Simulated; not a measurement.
All numbers below come from DFT PBE, scalar-relativistic, plane waves, PAW. All cells share a 420 eV cutoff and Γ-centred k meshes spaced at most about 0.3 Å⁻¹ (2π included). No spin polarisation.

All energies are static (0 K, no zero-point motion).

Two relaxed structures of MgCd3Se4:

A.

Space group P-4m2 (No. 115). a = 4.354 Å, b = 4.354 Å, c = 12.241 Å, α = 90.00°, β = 90.00°, γ = 90.00°
```json
{"atom": "Mg", "site": "1a", "symmetry": "-4m2", "x": "0.0000", "y": "0.0000", "z": "0.0000"}
{"atom": "Cd", "site": "2f", "symmetry": "2mm.", "x": "0.5000", "y": "0.5000", "z": "0.2449"}
{"atom": "Cd", "site": "1d", "symmetry": "-4m2", "x": "0.0000", "y": "0.0000", "z": "0.5000"}
{"atom": "Se", "site": "2g", "symmetry": "2mm.", "x": "0.5000", "y": "0.0000", "z": "0.3725"}
{"atom": "Se", "site": "2g", "symmetry": "2mm.", "x": "0.0000", "y": "0.5000", "z": "0.1168"}
```

B.

Space group P6_3mc (No. 186). a = 8.695 Å, b = 8.695 Å, c = 7.091 Å, α = 90.00°, β = 90.00°, γ = 120.00°
```json
{"atom": "Mg", "site": "2b", "symmetry": "3m.", "x": "0.3333", "y": "0.6667", "z": "0.4984"}
{"atom": "Cd", "site": "6c", "symmetry": ".m.", "x": "0.1672", "y": "0.8328", "z": "0.0000"}
{"atom": "Se", "site": "6c", "symmetry": ".m.", "x": "0.1700", "y": "0.8300", "z": "0.3787"}
{"atom": "Se", "site": "2b", "symmetry": "3m.", "x": "0.3333", "y": "0.6667", "z": "0.8654"}
```

Question: Which form is favoured at zero pressure, and by what margin per atom?

Answer: They are level within the accuracy (under 1 meV/atom apart). A has Mg and Cd ordered on zinc blende sites, space group P-4m2 (No. 115), 29.0 Å³/atom and a gap of 0.92 eV on its mesh; B has Mg and Cd ordered on wurtzite sites, space group P6_3mc (No. 186), 29.0 Å³/atom and a gap of 1.03 eV. Counting Se atoms around Cd and Mg (those within 1.25 times the shortest such distance or 1.15 times the sum of covalent radii, 1.27 where that leaves under three), A and B both have Mg 4, Cd 4. Both come from invented guesses. Checks on A: phonons real on a 2×2×1 q mesh, imaginary between its points (to 15i cm⁻¹, which can come from the interpolation).

Kohn–Sham gaps at this level usually fall short of measured ones. Cells relaxed within their symmetry can be saddle points.
